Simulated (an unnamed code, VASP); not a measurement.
**CaSe: VASP beside the unnamed code**

The input POSCAR:

```
CaSe
1.0
    0.1198152879      3.3124682791      3.3124682791
    3.3124682791      0.1198152879      3.3124682791
    3.3124682791      3.3124682791      0.1198152879
Ca Se
1 1
Direct
    0.0037716258      0.0037716258      0.0037716258
    0.2462283742      0.2462283742      0.2462283742
```

The input INCAR.step1:

```
SYSTEM = CaSe
ALGO = Normal ; EDIFF = 1E-5
ENCUT = 520 ; GGA = PE
ISIF = 2 ; ISMEAR = 0
LASPH = .True. ; LREAL = .False.
LWAVE = .True. ; NBANDS = 15
NELM = 100 ; PREC = Accurate
SIGMA = 0.01
```

INCAR.step2

```
SYSTEM = CaSe
ALGO = Normal ; EDIFF = 1E-6
ENCUT = 520 ; GGA = PE
HFSCREEN = 0.2079 ; ISIF = 2
ISMEAR = 0 ; ISTART = 1
LASPH = .True. ; LCHARG = .True.
LELF = .True. ; LHFCALC = .True.
LREAL = .False. ; LVHAR = .True.
LWAVE = .False. ; NBANDS = 15
NELM = 100 ; PREC = Accurate
PRECFOCK = Normal ; SIGMA = 0.01
```

Contents of KPOINTS:

```
k-points
0
Gamma
  4 4 4
  0 0 0
```

Input for the unnamed code:

```yaml
crystal:
  lattice:
    - [0.1198152879, 3.3124682791, 3.3124682791]
    - [3.3124682791, 0.1198152879, 3.3124682791]
    - [3.3124682791, 3.3124682791, 0.1198152879]
  atoms:
    - { symbol: Ca, position: [0.0037716258, 0.0037716258, 0.0037716258] }
    - { symbol: Se, position: [0.2462283742, 0.2462283742, 0.2462283742] }
kpoints:
  mp_grid: { grid: [4, 4, 4] }
  band_path:
    path:
      - [0.0, 0.0, 0.0]
      - [-0.5, -0.5, 0.0]
      - [-0.375, -0.375, 0.25]
      - [-0.375, 0.0, 0.375]
      - [0.0, 0.0, 0.5]
      - [-0.5, -0.25, 0.25]
      - [-0.2625, 0.0, 0.2625]
    npoints: 1
hamiltonian:
  xc: hse06
scf:
  occupations: { method: fixed }
  n_extra_bands: 4
output:
  forces: true
  stress: true
  eigenvalues: true
```

Change from the starting cell: epitaxial_111 strain -2.6%.

Alike in both runs: task single point; functional HSE06; k mesh 4 × 4 × 4; no spin polarisation.

```csv
,VASP,unnamed code
version,VASP 6.6.1,unnamed code
potentials or method,"VASP PAW PBE potentials, release 64 (Ca_sv, Se)","plane waves, PAW"
plane-wave cutoff (eV),520,420
occupations,"gaussian, width 0.01 eV",fixed
valence electrons in the cell,16,26
```

```csv
,VASP,unnamed code,unnamed code less VASP
gap on the k mesh at the Fermi level (eV),4.03,4.04,+0.001
pressure (GPa),1.2,1.1,-0.04
largest component of the traceless stress (GPa),0.42,0.42,0.000
rms of the force components (eV/Å),0.003,0.003,+0.0006
```

Atom by atom the forces differ by 0.001 eV/Å (rms over components). The two sets of potentials don't hold the same shells in valence. The unnamed code warned: «stress_exchange_threshold_loose».

Caveats: the k mesh is coarse (spacing up to 0.42 Å⁻¹), so the values aren't converged, least of all with exact exchange; the PAW data sets were made with another functional, which shifts forces and pressure a little (VASP). A k mesh can miss the band edges.
